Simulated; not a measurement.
**Equation of state of iron, diamond**

Computed with DFT, RPBE, plane waves (420 eV) with PAW, scalar-relativistic. The PAW files were generated under PBE, with cores re-solved for the functional.

The cell is scaled uniformly from the relaxed one, with fractional coordinates and shape fixed. Energies are extrapolated to zero smearing, pressures are those at the given smearing. Magnetic state: non-magnetic.

```
V (Å³/atom)  E − E₀ (meV/atom)  P (GPa)
     13.054              119.9    24.44
     13.647               48.9    14.44
     14.241               11.2     6.43
     14.834                0.0     0.01
     15.428               10.2    -5.14
     16.021               37.4    -9.27
     16.614               78.4   -12.57
```

Task: Fit a third-order Birch-Murnaghan equation.

Result: V₀ = 14.83 Å³/atom, B₀ = 144 GPa, B₀′ = 4.5.

Time and hardware: 7 timed runs behind this (RPBE equation of state; inputs of 2 atoms) took 11 to 15 s of wall time each (median 13 s), on 2 threads (processor not recorded). The program was a development build.
